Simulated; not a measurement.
**What DFT gives for GaCuSe2**

```
Cu Se Ga
1.0
     0.00000    5.92304    0.00000
     5.92304    0.00000    0.00000
     2.96152    2.96152   -5.34525
Cu Se Ga
2 4 2
Cartesian
  0.0000 0.0000 0.0000
  2.9615 5.9230 -2.6726
  4.5607 4.4423 -4.0089
  1.4808 4.3238 -1.3363
  7.2853 7.4038 -4.0089
  4.4423 1.5992 -1.3363
  2.9615 2.9615 0.0000
  5.9230 2.9615 -2.6726
```

The numbers come from plane-wave PAW DFT: r2SCAN, with U_eff = 4.24 eV on Cu d (all-electron-ortho-atomic projectors), spin-orbit coupling, 500 eV, 4×4×4 (shifted by 0, 0, 0.5 steps) k points, fermi-dirac occupations (width 0.1 eV). Nothing was relaxed.

The state carries no moments; the state need not be the lowest.

- Charges: Bader charges in e: Ga +1.10, Cu +0.42, Se -0.76. In the mean Ga gives up most and Se takes most.
- Stress: The pressure is -2.7 GPa (compression positive), so with the atoms held at these fractions the cell would first shrink. The principal stresses -3.5, -3.5, -1.3 GPa differ, so its shape would change too.
- Electronic structure: The gap is 1.06 eV, direct at the points sampled.
- Forces: The largest is on Se3 (and as large on other atoms): 0.65 eV/Å, components (-0.65, 0.00, 0.00). It makes 124° with the line to a nearest neighbour, Ga7 at 2.42 Å.

Origin: a known structure type with other elements, at an estimated volume, so it need not be a known compound. Caveats: the mesh misses a band edge that the path finds.

The run behind this (8 atoms in its input) took 10 min of wall time on 4 threads (processor not recorded). The program was a development build.
